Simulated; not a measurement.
# SnS2: band gap under strain, part 2 of 2

Plane waves, PAW. The steps go on from the part before.

### 7 +4.5 % strain along z alone: HSE06

The input, input.yaml:

```yaml
crystal:
  lattice:
    - [3.66075481, 0.0, 0.0]
    - [-1.830377405, 3.1703066624, 0.0]
    - [0.0, 0.0, 6.2276763016]
  atoms:
    - { symbol: Sn, position: [0.0, 0.0, 0.0] }
    - { symbol: S, position: [0.3333333333, 0.6666666667, 0.2358273795] }
    - { symbol: S, position: [0.6666666667, 0.3333333333, 0.7641726205] }
kpoints:
  mp_grid: { grid: [6, 6, 4] }
  band_path:
    path:
      - [0.0, 0.0, 0.0]
      - [0.5, 0.0, 0.0]
      - [0.3333333333, 0.3333333333, 0.0]
      - [0.0, 0.0, 0.5]
      - [0.5, 0.0, 0.5]
      - [0.3333333333, 0.3333333333, 0.5]
      - [0.0, -0.5, 0.25]
      - [0.0, 0.15625, -0.130208]
      - [0.0, 0.476562, 0.341146]
    npoints: 1
hamiltonian:
  xc: hse06
scf:
  occupations: { method: fixed }
  n_extra_bands: 4
output:
  forces: true
  stress: true
  eigenvalues: true
```

Launch:

```
$ dft run input.yaml --threads 4 --pin off --max-ram 3686MiB --backend cpu --events-out ev --progress --plain --runs-dir out
```

Log, shortened:

```text
Warning: output.stress: scf.convergence.dr2_threshold = 1e-7 eV (the SCF's general default) is looser than the 3e-10 eV advised for a printed stress (1e-10 eV for each atom of the cell: 3). What an SCF threshold leaves in a stress goes as its square root, and in the free energy as the [...]
Warning: output.stress: scf.exx.energy_threshold = 1e-6 eV is looser than the 3e-8 eV advised for a stress under a hybrid functional (1e-8 eV for each atom of the cell: 3). Every SCF of the exchange loop can meet its threshold on dr2 while the loop round them stops early: no threshold on [...]
Warning: RAYON_NUM_THREADS=4 ignored (pool sized by the plan → 4); use --threads N
scf.n_extra_bands = 4 over 13 filled bands (N_el = 26.0): the run solves 17 bands
[...]
Pseudopotentials: kind: paw
Pseudopotential: Sn, paw, valence charge 14, recommended cutoff 420 eV (normal), Sn.paw
Pseudopotential: S, paw, valence charge 6, recommended cutoff 420 eV (normal), S.paw
Functional definition: HSE06
[...]
davidson cushion auto → on  (no smearing: the cushion is to keep the highest requested band from converging to the state above it; pin scf.eigensolver.cushion to override)
[...]
hybrid outer 2: dexx = +3.345e-7 eV, tail = 1.16e-8 eV, Δε = 3.42e-3 eV (about 1.09e-4 eV left of the loop's levels), ΔF = 3.93e-3 eV/Å (tail 5.64e-4)
NSCF: frozen V_eff on 9 k-points
hybrid SCF converged: 2 outer / 11 inner (+2 warm-up), last move |dexx| = 3.34e-7 eV, tail = 1.16e-8 eV
Stability not checked: this state was not tested for a lower state beside it, because the functional holds exact exchange (a hybrid, or Hartree-Fock), whose exchange loop this test does not read (fock_operator; see scf.lower_state_search)
Free energy (F): -7834.685384 eV
Frozen-core exchange: fock
[...]
E sigma→0 (E₀):  -7834.685384 eV
Fermi energy:    4.976546 eV
[...]
--- Forces (eV/Å), atoms counted from 1 ---
  atom   1  Sn    -0.00000000     0.00000000     0.00000000
  atom   2  S      0.00000000    -0.00000000    -0.26125427
  atom   3  S     -0.00000000     0.00000000     0.26125427
[...]
--- Stress (GPa, compression-positive) ---
       -0.428804       0.000000       0.000000
       -0.000000      -0.428804      -0.000000
        0.000000      -0.000000      -0.949855
  P = ⅓ Tr σ = -0.6025 GPa (-6.025 kbar)
--- Band table (eV; the first three rows and the last of 24) ---
  k-point 0: bands = ["-17.8078", "-17.8078", "-17.7376", "-17.7146", "-17.7146", "-9.9588", "-7.8929", "-0.7300", "4.4088", "4.4088", "4.7697", "4.7949", "4.7949", "7.9721", "9.7018", "11.5581", "11.5581"]
[...]
```

Run time: 98 s. Hardware: 4 threads of Arm Neoverse N1, shared host; peak memory 1.7 GiB.

The HSE06 gap is 2.37 eV and indirect ((0.00, 0.16, -0.13) to (0.00, 0.48, 0.34)), with 2.74 eV as the least direct one.

### 8 -3.9 % shear in the xy plane: PBE

Space group P-1 (No. 2), triclinic; conventional cell a = 3.599 Å, b = 3.661 Å, c = 5.962 Å, α = 90.0°, β = 90.0°, γ = 118.3°, 23.05 Å³ an atom. Around Sn lie 6 S at 2.54–2.60 Å; around S lie 3 Sn at 2.54–2.60 Å.

The input, input.yaml:

```yaml
crystal:
  lattice:
    - [3.66075481, -0.0710186433, 0.0]
    - [-1.8918813543, 3.2058159841, 0.0]
    - [0.0, 0.0, 5.9617808746]
  atoms:
    - { symbol: Sn, position: [0.0, 0.0, 0.0] }
    - { symbol: S, position: [0.3324393381, 0.6663889535, 0.245658708] }
    - { symbol: S, position: [0.6675606619, 0.3336110465, 0.754341292] }
kpoints:
  mp_grid: { grid: [12, 12, 4] }
  band_path:
    path:
      - [0.0, 0.0, 0.0]
      - [0.5, 0.0, 0.0]
      - [0.3333333333, 0.3333333333, 0.0]
      - [0.0, 0.0, 0.5]
      - [0.5, 0.0, 0.5]
      - [0.3333333333, 0.3333333333, 0.5]
      - [0.0, -0.5, 0.25]
      - [-0.078125, 0.166667, 0.005208]
      - [-0.463542, 0.0, 0.302083]
    npoints: 1
hamiltonian:
  xc: pbe
scf:
  occupations: { method: fermi_dirac, width: 0.02 }
  n_extra_bands: 4
output:
  forces: true
  stress: true
  eigenvalues: true
```

Launch:

```
$ dft run input.yaml --threads 4 --pin off --max-ram 3686MiB --backend cpu --events-out ev --progress --plain --runs-dir out
```

Log:

```text
Warning: RAYON_NUM_THREADS=4 ignored (pool sized by the plan → 4); use --threads N
scf.n_extra_bands = 4 over 13 filled bands (N_el = 26.0): the run solves 17 bands
[... 9 set-up lines as earlier in the session ...]
Crystal: 3 atoms, lattice volume = 69.165 Å³
Basis set: ecut = 420 eV, 1341 PW (Γ), exchange–correlation on 50×50×80 points (8 copies of the dense FFT grid, shifted against one another)
Bands: 17, of which v1, the nominal top of the filled ones, is band 13 counted from 1 (12 counted from 0)
Symmetry: 2 space group operations
Space group: P-1 (ITA 2), of the structure as read, at distance tolerance 4.1e-5 Å
k-points: 292 of 576
[... 8 set-up lines as earlier in the session ...]
SCF iter   1: F=—  HF=-7829.415512 eV  |F-HF|=—  |Δ(HF+E_count)|=         —  Δρ=1.13e-3  dr2=4.92e-4  ethr=1.77e-3  ⟨swp⟩=6.5  Hψ=29901  notcnv=0
preconditioner: auto → Resta (q_TF=auto, 2.318 Å⁻¹)  ε∞=3.0  [insulator: Δε(μ)=1.284 eV  Ē_g=16.080 eV  σ=0.020 eV  W_gap=1.00  n_scr=22 (ndim 8)  ℏωp=22.8 eV  f_vac=0.027  D(μ)=0.00/eV (n_scr^D=0)  ε∞_Penn≈3.0]
SCF iter   2: F=—  HF=-7829.414896 eV  |F-HF|=—  |Δ(HF+E_count)|=   6.16e-4  Δρ=6.18e-4  dr2=2.27e-4  ethr=1.89e-6  ⟨swp⟩=2.0  Hψ=11341  notcnv=0
SCF iter   3: F=—  HF=-7829.415078 eV  |F-HF|=—  |Δ(HF+E_count)|=   1.82e-4  Δρ=3.78e-4  dr2=8.01e-5  ethr=8.71e-7  ⟨swp⟩=2.0  Hψ=9783  notcnv=0
SCF iter   4: F=—  HF=-7829.415072 eV  |F-HF|=—  |Δ(HF+E_count)|=   6.20e-6  Δρ=1.55e-4  dr2=1.39e-5  ethr=3.08e-7  ⟨swp⟩=2.3  Hψ=6898  notcnv=0
SCF iter   5: F=—  HF=-7829.415066 eV  |F-HF|=—  |Δ(HF+E_count)|=   5.39e-6  Δρ=1.94e-5  dr2=6.15e-7  ethr=5.34e-8  ⟨swp⟩=2.0  Hψ=8760  notcnv=0
SCF iter   6: F=—  HF=-7829.415066 eV  |F-HF|=—  |Δ(HF+E_count)|=   2.48e-8  Δρ=1.46e-5  dr2=1.49e-7  ethr=2.37e-9  ⟨swp⟩=2.0  Hψ=6082  notcnv=0
SCF iter   7: F=-7829.415066 eV  HF=-7829.415066 eV  |F-HF|=1.56e-8  |Δ(HF+E_count)|=   4.44e-8  Δρ=4.94e-6  dr2=1.74e-8  ethr=3.85e-10  ⟨swp⟩=4.2  Hψ=16250  notcnv=0
SCF 1 converged in 7 iterations: F = -7829.415066 eV  dr2 = 1.74e-8
NSCF: frozen V_eff on 9 k-points
SCF converged after 7 iterations
Free energy (F): -7829.415066 eV
Harris-Foulkes:  -7829.415066 eV  (|F-HF|=1.56e-8)
Internal energy: -7829.415066 eV  (E = F + TS)
E sigma→0 (E₀):  -7829.415066 eV
Fermi energy:    6.938248 eV
--- Per-component energies (eV) ---
  E_band       = -124.897825
  E_kinetic    = 401.116512
  E_local      = -1634.776310  (includes V_loc(G=0)·N_el)
  E_nonlocal   = 27.070398
  E_hartree    = 862.906257
  E_xc         = -574.921711
  E_vxc        = -269.040148  (∫ρ·V_xc dr)
  E_paw        = -5343.345241  (= ΣΔE_a)
  E_vpaw       = -375.082123  (= ΣTr[D̂ρ^β])
  E_aug_tail   = 0.000003  (compensation charges beyond the density's cutoff)
  E_ewald      = -1567.464974
  E_smearing   = -0.000000  (= −TS)
  E_closure    = 0.000000  (closes the sum)
  Σ components = -7829.415066   (vs F -7829.415066, Δ=0.00e0)
--- Forces (eV/Å), atoms counted from 1 ---
  atom   1  Sn     0.00000000     0.00000000     0.00000000
  atom   2  S     -0.01619975     0.00033863     0.22085269
  atom   3  S      0.01619975    -0.00033863    -0.22085269
  max |Σ_I F_I| component: 0.00e0 eV/Å
--- Stress (GPa, compression-positive) ---
        3.085254       1.809570      -0.129268
        1.809570       3.247712      -0.000160
       -0.129268      -0.000160       3.174172
  P = ⅓ Tr σ = 3.1690 GPa (31.690 kbar)
--- Band table (eV; the first three rows and the last of 292) ---
  k-point 0: bands = ["-14.6739", "-14.6556", "-14.6207", "-14.6001", "-14.5900", "-7.4849", "-5.4644", "0.7501", "5.5223", "5.6873", "5.8119", "6.0006", "6.2548", "8.1868", "9.8525", "11.4918", "11.9008"]
  k-point 1: bands = ["-14.6739", "-14.6556", "-14.6206", "-14.6001", "-14.5900", "-7.4179", "-5.6174", "1.1633", "5.2573", "5.5217", "5.6761", "5.8759", "6.0640", "8.8306", "9.8833", "11.3817", "11.7878"]
  k-point 2: bands = ["-14.6739", "-14.6556", "-14.6205", "-14.6001", "-14.5900", "-7.3411", "-5.7752", "1.7001", "4.4503", "5.4723", "5.6327", "5.9262", "6.1156", "9.2695", "9.9081", "11.2779", "11.6815"]
  k-point 291: bands = ["-14.7447", "-14.6311", "-14.6261", "-14.5697", "-14.5630", "-5.5602", "-5.1052", "-0.7406", "1.5347", "4.0700", "4.4490", "5.6099", "5.8201", "7.8725", "11.1268", "11.8990", "12.6277"]
```

It took 9.3 s on 4 threads of Arm Neoverse N1, shared host; peak memory 0.55 GiB.

PBE gives an indirect gap of 1.24 eV, from (-0.08, 0.17, 0.01) to (-0.46, 0.00, 0.30); the least direct gap is 1.89 eV.

Near the gap, in eV above the top of the last filled band v; c is the band after it:

```
point    v−1      v     c   c+1
    Γ  -0.29  -0.04  1.90  3.56
    M  -0.94  -0.46  1.45  4.22
    K  -1.37  -1.26  2.10  6.85
    A  -0.36  -0.18  2.98  3.62
    L  -0.77  -0.74  1.36  4.52
    H  -0.41  -0.37  2.99  5.37
```

### 9 -3.9 % shear in the xy plane: r2SCAN

Edit input.yaml of step 8 so:

```diff
@@ -24,5 +24,5 @@
 hamiltonian:
-  xc: pbe
+  xc: r2scan
 scf:
-  occupations: { method: fermi_dirac, width: 0.02 }
+  occupations: { method: fixed }
   n_extra_bands: 4
@@ -32 +32,5 @@
   eigenvalues: true
+  write_density: true
+  write_potential: true
+  elf: true
+  volumetric_format: npy
```

Launch:

```
$ dft run input.yaml --threads 4 --pin off --max-ram 3686MiB --backend cpu --events-out ev --progress --plain --runs-dir out
```

Log, shortened:

```text
Warning: RAYON_NUM_THREADS=4 ignored (pool sized by the plan → 4); use --threads N
scf.n_extra_bands = 4 over 13 filled bands (N_el = 26.0): the run solves 17 bands
[...]
[... 4 set-up lines as earlier in the session ...]
[...]
Crystal: 3 atoms, lattice volume = 69.165 Å³
Basis set: ecut = 500 eV, 1765 PW (Γ), exchange–correlation on 108×120×180 points (64 copies of the dense FFT grid, shifted against one another)
Bands: 17, of which v1, the nominal top of the filled ones, is band 13 counted from 1 (12 counted from 0)
[... 2 set-up lines as earlier in the session ...]
k-points: 292 of 576
[...]
SCF iter   6: F=-7851.719514 eV  HF=-7851.719514 eV  |F-HF|=3.56e-8  |Δ(HF+E_count)|=   7.04e-7  Δρ=7.78e-6  dr2=7.52e-8  dr2_τ=3.18e-9  ethr=3.85e-10  ⟨swp⟩=11.8  Hψ=44680  notcnv=0
[...]
NSCF: frozen V_eff on 9 k-points
SCF converged after 6 iterations
Free energy (F): -7851.719514 eV
[...]
E sigma→0 (E₀):  -7851.719514 eV
Fermi energy:    6.033020 eV
[...]
--- Forces (eV/Å), atoms counted from 1 ---
  atom   1  Sn     0.00000000     0.00000000     0.00000000
  atom   2  S      0.00268449     0.00023924    -0.03725693
  atom   3  S     -0.00268449    -0.00023924     0.03725693
[...]
--- Stress (GPa, compression-positive) ---
        0.923184       1.933253      -0.018371
        1.933253       1.097826      -0.002427
       -0.018371      -0.002427       0.865695
  P = ⅓ Tr σ = 0.9622 GPa (9.622 kbar)
--- Band table (eV; the first three rows and the last of 292) ---
  k-point 0: bands = ["-15.6449", "-15.6251", "-15.5814", "-15.5633", "-15.5516", "-8.3044", "-6.2393", "0.4316", "5.2330", "5.4065", "5.5330", "5.7319", "6.0016", "8.3898", "10.0987", "11.6827", "12.1006"]
[...]
```

Run time: 25 s. Hardware: 4 threads of Arm Neoverse N1, shared host; peak memory 0.77 GiB.

Gap with r2SCAN: 1.55 eV, valence top at (-0.08, 0.17, 0.01), conduction bottom at (-0.46, 0.00, 0.30). Least direct gap: 2.22 eV.

Stress along x, y, z: 0.92, 1.10, 0.87 GPa (compression positive); off the diagonal xy, xz, yz: 1.93, -0.02, 0.00 GPa.

### 10 Results

The summary covers parts 1 to 2.

Least gap in eV (negative: overlap):

| state | PBE | r2SCAN | HSE06 |
| --- | --- | --- | --- |
| +4.4 % strain along x alone | 1.10 | 1.38 | 1.96 |
| +4.5 % strain along z alone | 1.54 | 1.87 | 2.37 |
| -3.9 % shear in the xy plane | 1.24 | 1.55 | – |

Where both were run, the HSE06 gap lies +0.82 to +0.87 eV from PBE's, each on its own k points. In PBE the gap is least under +4.4 % strain along x alone (1.10 eV) and largest under +4.5 % strain along z alone (1.54 eV). Spin-orbit coupling is left out of the table, though the cell holds Sn (Z = 50); in an element this heavy it can shift bands and gaps by tenths of an eV.
